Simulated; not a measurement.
## Notes on InPd2Pb3

```xyz
6
Lattice="-3.5365 3.4362 2.9685 3.4294 -3.4963 2.9134 3.4759 3.4357 -3.0391" Properties=species:S:1:pos:R:3 pbc="T T T"
Pd    3.5734    3.2507   -1.6292
Pd   -0.0959    0.0249    4.3394
Pb    1.0113    4.6224   -0.1225
Pb    2.2380    1.0717   -0.0923
In    2.2027   -1.1799    2.9448
Pb    1.0162    2.2942    2.7714
```

Single point with RPBE, no spin polarisation. Cutoff 420 eV, PAW datasets, 4×4×4 (shifted by 0.5, 0.5, 0.5 steps) k mesh, fermi-dirac filling (width 0.057 eV).

(1) What happens at the Fermi level?

(2) Which element gives electrons and which takes them?

(3) Which atom feels the largest force, and which way?

(4) What do density and ELF say about some of the short contacts?

(5) What does the stress say?

Origin: a cell with a point defect, so it need not be a known compound. Caveats: the k mesh is coarse if the cell is a metal; forces of this functional can be a tenth off on these datasets.

Answers

(1) It is a metal, with about 3.2 states/eV a cell as the mean within 0.25 eV of the Fermi level, mostly Pb p (50 %), Pd d (18 %) and In p (14 %).

(2) Bader charges in e: In +0.35, Pd -0.53, Pb +0.21 to +0.26. In the mean In gives up most and Pd takes most.

(3) The largest is on Pb3 (and as large on other atoms): 0.98 eV/Å, components (0.27, -0.88, -0.33). It makes 165° with the line to a nearest neighbour, Pd1 at 2.71 Å, pointing away from it.

(4) Pd–Pb at 2.71 Å: least valence density 0.37 e/Å³ and ELF 0.27 there. Pd–In at 2.79 Å: least valence density 0.28 e/Å³ and ELF 0.27 there. Pd–Pd at 2.94 Å: least valence density 0.22 e/Å³ and ELF 0.20 there. These are pseudo-fields; inside the PAW spheres they differ from the all-electron ones.

(5) The pressure is 4.1 GPa (compression positive), so with the atoms held at these fractions the cell would first expand; the forces are large, so a full relaxation may end otherwise. The principal stresses 3.2, 3.6, 5.4 GPa differ, so its shape would change too.

Time and hardware: the run behind this (6 atoms in its input) needed 61 s of wall time on 2 threads (processor not recorded). The program was a development build.
